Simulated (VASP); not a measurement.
# MgO: elastic tensor

MgO, Fm-3m (no. 225), 2 atoms in the cell. PBE, elastic tensor by finite differences; PAW potentials Mg, O (PBE set).

Geometry: relaxed with this functional.

## Input

INCAR:
```
PREC = Accurate ; ENCUT = 880
EDIFF = 1E-7 ; ISMEAR = 0
SIGMA = 0.02 ; LREAL = F
LASPH = T ; ALGO = Normal
NELM = 120 ; LWAVE = F
LCHARG = F ; GGA = PE
IBRION = 6 ; NFREE = 2
POTIM = 0.015 ; NSW = 1
ISIF = 3 ; KPAR = 2
```

KPOINTS:
```
Automatic mesh
0
Gamma
  14 14 14
  0 0 0
```

POSCAR:
```
MgO
1.0
    0.0000000000      2.1224049086      2.1224049086
    2.1224049086      0.0000000000      2.1224049086
    2.1224049086      2.1224049086      0.0000000000
Mg O
1 1
Direct
    0.0000000000      0.0000000000      0.0000000000
    0.5000000000      0.5000000000      0.5000000000
```

Commands:
```
cat potpaw_PBE.64/Mg/POTCAR potpaw_PBE.64/O/POTCAR > POTCAR
mpirun -np 2 vasp_std > vasp.out
```

## Result

- Bulk modulus (GPa): 153.6
- Shear modulus (GPa): 120.6
- Lowest eigenvalue of the elastic tensor (GPa): 143.7
- Young's modulus (GPa): 286.8
- Poisson's ratio: 0.189

Elastic tensor (GPa):

|  | xx | yy | zz | yz | xz | xy |
|---|---|---|---|---|---|---|
| xx | 277.4 | 91.7 | 91.7 | -0.0 | 0.0 | 0.0 |
| yy | 91.7 | 277.4 | 91.7 | 0.0 | -0.0 | -0.0 |
| zz | 91.7 | 91.7 | 277.4 | -0.0 | -0.0 | -0.0 |
| yz | -0.0 | 0.0 | -0.0 | 143.7 | 0.0 | 0.0 |
| xz | 0.0 | -0.0 | -0.0 | 0.0 | 143.7 | 0.0 |
| xy | 0.0 | -0.0 | -0.0 | 0.0 | 0.0 | 143.7 |

Limits: the cell was relaxed beforehand at a higher cutoff and on a dense mesh; whether these settings would do for relaxing it wasn't tried.

VASP 6.6.1 took 605 s on 2 cores (Intel Xeon Platinum 8375C @ 2.90GHz (Ice Lake)), a shared host.
